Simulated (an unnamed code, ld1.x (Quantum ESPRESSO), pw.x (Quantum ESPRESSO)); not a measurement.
# From atom to crystal: ultrasoft potential for iodine

| Quantity | Value |
| --- | --- |
| Element | I |
| Generator | ld1.x (Quantum ESPRESSO) 7.5 |
| Type | ultrasoft |
| Functional | PBE |
| Relativity | scalar-relativistic |
| Frozen core | [Kr] |
| Valence charge | 17 |
| Reference configuration | 4d10 5s2 5p5 |
| Partial waves | 5s (bound): rcut 1.50, rcutus 1.60 bohr; 5s channel at 2.95 Ry: rcut 1.50, rcutus 1.60 bohr; 5p (bound): rcut 2.05, rcutus 2.30 bohr; 5p channel at 0.05 Ry: rcut 2.05, rcutus 2.30 bohr; 4d (bound): rcut 1.40, rcutus 1.60 bohr; 4d channel at 0.75 Ry: rcut 1.40, rcutus 1.60 bohr |
| Local potential | all-electron potential smoothed inside 1.85 bohr (lloc = -1) |
| Core correction | Bessel-smoothed model core inside 1.45 bohr |
| Augmentation charge | PSQ, inside the norm-conserving radii |

Crystal test: bcc I in pw.x 7.5, no spin, 11³ k-points, Fermi–Dirac smearing 0.01 Ry, cutoffs 110/880 Ry. The reference is all-electron LAPW (unnamed code) with the same functional, mesh and smearing; V0 and B0 come from Birch–Murnaghan fits to the pressures at five volumes. Errors are pseudo minus all-electron; Δ is the rms difference of the E(V) curves that follow from these fits, minima aligned, over ±6 % about the mean V0. Mesh and smearing are coarse, so the numbers serve the comparison and aren't converged zero-temperature values; the lattice is a test structure that the element need not adopt.

All-electron: a0 = 4.178 Å (V0 = 36.46 Å³/atom), B0 = 21.2 GPa.

Task: How far does the potential miss the all-electron equation of state?

Result: mean pressure error (GPa): +0.07; a0 (Å): 4.182; a0 error (%): +0.10; B0 error (%): +0.4; Δ (meV/atom): 0.6. Atomic configuration tests: 1 of 7 tests not solved or not reliable.

```
V (Å³/atom)  P all-electron (GPa)  P pseudo (GPa)
     34.872                  1.08            1.18
     35.789                  0.42            0.49
     36.707                 -0.14           -0.08
     37.625                 -0.61           -0.55
     38.542                 -1.00           -0.94
```

Task: At the middle volume, how do free energy and pressure move when the wave cutoff is lowered (ecutrho held at 880 Ry)?

Result:

```json
{"cutoff (Ry)": "50", "shift of F (meV/atom)": "+165.2", "shift of P (GPa)": "-0.53"}
{"cutoff (Ry)": "66", "shift of F (meV/atom)": "+30.7", "shift of P (GPa)": "-0.84"}
{"cutoff (Ry)": "88", "shift of F (meV/atom)": "+10.7", "shift of P (GPa)": "-0.14"}
```

Input at the middle volume:

```
&control
  calculation='scf', prefix='x', pseudo_dir='./', outdir='./tmp', tstress=.true., disk_io='none'
/
&system
  ibrav=0, nat=1, ntyp=1, ecutwfc=110, ecutrho=880, nbnd=17,
  occupations='smearing', smearing='fd', degauss=0.01
/
&electrons
  conv_thr=1e-09, mixing_beta=0.4, electron_maxstep=70
/
ATOMIC_SPECIES
I 1.0 I.UPF
CELL_PARAMETERS angstrom
  -2.09361249 2.09361249 2.09361249
  2.09361249 -2.09361249 2.09361249
  2.09361249 2.09361249 -2.09361249
ATOMIC_POSITIONS crystal
I 0.0000 0.0000 0.0000
K_POINTS automatic
11 11 11 0 0 0
```

```bash
pw.x < I.scf.in > I.scf.out
```

Lines of the output:

```
Message from routine setup:
     using ibrav=0 with symmetry is DISCOURAGED, use correct ibrav instead
     lattice parameter (alat)  =       6.8526  a.u.
     unit-cell volume          =     247.7111 (a.u.)^3
     number of electrons       =        17.00
     number of Kohn-Sham states=           17
     kinetic-energy cutoff     =     110.0000  Ry
     charge density cutoff     =     880.0000  Ry
     scf convergence threshold =      1.0E-09
     Exchange-correlation= PBE
     number of k points=    56  Fermi-Dirac smearing, width (Ry)=  0.0100
     iteration #  1     ecut=   110.00 Ry     beta= 0.40
     c_bands:  1 eigenvalues not converged
     total energy              =    -234.82981968 Ry
     estimated scf accuracy    <       0.00056982 Ry
     iteration #  2     ecut=   110.00 Ry     beta= 0.40
     total energy              =    -234.82986480 Ry
     estimated scf accuracy    <       0.00014705 Ry
     iteration #  3     ecut=   110.00 Ry     beta= 0.40
     total energy              =    -234.82988459 Ry
     estimated scf accuracy    <       0.00000545 Ry
     iteration #  4     ecut=   110.00 Ry     beta= 0.40
     total energy              =    -234.82988554 Ry
     estimated scf accuracy    <       0.00000035 Ry
     iteration #  5     ecut=   110.00 Ry     beta= 0.40
     total energy              =    -234.82988560 Ry
     estimated scf accuracy    <          2.9E-09 Ry
     iteration #  6     ecut=   110.00 Ry     beta= 0.40
     the Fermi energy is     6.7147 ev
!    total energy              =    -234.82988561 Ry
     estimated scf accuracy    <          4.1E-10 Ry
     smearing contrib. (-TS)   =      -0.00782193 Ry
     The total energy is F=E-TS. E is the sum of the following terms:
     one-electron contribution =    -135.69511237 Ry
     hartree contribution      =      70.50625359 Ry
     xc contribution           =     -36.71557300 Ry
     ewald contribution        =    -132.91763189 Ry
     convergence has been achieved in   6 iterations
          total   stress  (Ry/bohr**3)                   (kbar)     P=       -0.81
     Message from routine punch:
     Nothing written, as per user request (disk_io='none')
```

The run at the middle volume (56 k-points, 6 iterations) took about 64 s on one core of a shared host (Neoverse-V1, 32 threads, 247 GiB, load 13).
